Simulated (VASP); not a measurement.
Input of a VASP 6.6.1 run:

File INCAR:

```
SYSTEM = CeO
PREC = Accurate
ENCUT = 520
EDIFF = 1E-6
ISMEAR = 0
SIGMA = 0.05
LREAL = .False.
LASPH = .True.
NELM = 100
ALGO = Normal
ISIF = 2
LWAVE = .False.
LCHARG = .True.
ISPIN = 2
MAGMOM = 0 0
LORBIT = 11
LMAXMIX = 6
LDAU = .True.
LDAUTYPE = 2
LDAUL = 3 -1
LDAUU = 2 0
LDAUJ = 0 0
LDAUPRINT = 1
GGA = PS
LELF = .True.
LVHAR = .True.
NBANDS = 20
```

The input KPOINTS:

```
Automatic mesh
0
Gamma
  7 7 7
  0 0 0
```

Contents of POSCAR:

```
CeO
1.0
    2.8880971600      0.0000000000      0.0000000000
    0.0000000000      2.8880971600      0.0000000000
    0.0000000000      0.0000000000      2.8880971600
Ce O
1 1
Direct
    0.0000000000      0.0000000000      0.0000000000
    0.5000000000      0.5000000000      0.5000000000
```

Potentials or basis: VASP PAW PBE potentials, release 64 (Ce, O).

Command:

```console
$ cat potpaw_PBE.64/Ce/POTCAR potpaw_PBE.64/O/POTCAR > POTCAR
$ mpirun -np 1 vasp_std > vasp.out
```

(1) Predict the pressure.

(2) Estimate the band gap on the k mesh.

(3) Predict the net moment.

Answers

(1) 34.9 GPa.

(2) none (metal or under the smearing width).

(3) 0.00 μB per cell.

Caveat: the magnetic or orbital state may not be the lowest; the pressure on the cell as given is tens of GPa; the PAW data sets were made with another functional, which shifts forces and pressure a little; spin-orbit coupling is left out, which moves the levels of the heavy elements.

Timing: the PBEsol+U single point behind this (2 atoms in its input) needed 19 s of wall time on one MPI rank of Intel Xeon Platinum 8488C (Sapphire Rapids). The host was shared with other jobs.
